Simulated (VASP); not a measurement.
Set up this calculation in VASP 6.6.1, as the native input.

```
Task                   : relaxation of shape and atoms at fixed volume
Functional             : PBE
Dispersion             : D3(BJ)
Potentials or basis    : VASP PAW PBE potentials, release 64 (Se, W_sv)
Cutoff                 : 520 eV
k mesh                 : 12 × 12 × 1
Occupations            : gaussian, width 0.05 eV
Spin                   : no spin polarisation
Dipole correction      : yes
Further INCAR settings : ALGO = Normal; EDIFF = 1e-07; IBRION = 2; EDIFFG = -0.003; NSW = 100; ISIF = 4
```

The structure of WSe2 lies in POSCAR:

```
WSe2
1.0
    3.2104212800      0.0000000000      0.0000000000
    1.6052106300      2.7803063800      0.0000000000
    0.0000000000      0.0000000000     27.4479610800
Se W
4 2
Direct
    0.9999999990      0.9999999990      0.3278932076
    0.9999999990      0.9999999990      0.4438333091
    0.6666666650      0.6666666650      0.5561666909
    0.6666666650      0.6666666650      0.6721067924
    0.3333333320      0.3333333320      0.3865594925
    0.9999999980      0.9999999980      0.6148329758
```

The cell was built by a generator and needn't be a form met in nature.

These files were run (other wordings do the same):

INCAR

```
PREC = Accurate
ENCUT = 520
EDIFF = 1E-7
ISMEAR = 0
SIGMA = 0.05
LREAL = F
LASPH = T
NELM = 100
ALGO = Normal
ISIF = 4
LWAVE = F
LCHARG = F
LDIPOL = T
IDIPOL = 3
DIPOL = 0.5 0.5 0.500
GGA = PE
IVDW = 12
IBRION = 2
NSW = 100
EDIFFG = -0.003
```

KPOINTS

```
Automatic mesh
0
Gamma
  12 12 1
```

Potentials or basis: VASP PAW PBE potentials, release 64 (Se, W_sv).

Run with:

```sh
$ cat potpaw_PBE.64/Se/POTCAR potpaw_PBE.64/W_sv/POTCAR > POTCAR
$ mpirun -np 1 vasp_std > vasp.out
```

It gave:

```yaml
Energy_gained_by_relaxing: 118.9 meV/atom
Ionic_steps: 32
Band_gap_on_the_k_mesh: 1.30 eV, indirect (least direct gap 1.59 eV)
Dispersion_energy_per_atom: -0.403 eV
```

Caveat: spin-orbit coupling is left out, which moves the levels of the heavy elements.

It took 38 min on 1 thread of Intel(R) Xeon(R) 6975P-C (Granite Rapids) (shared host), peak memory 0.45 GiB.
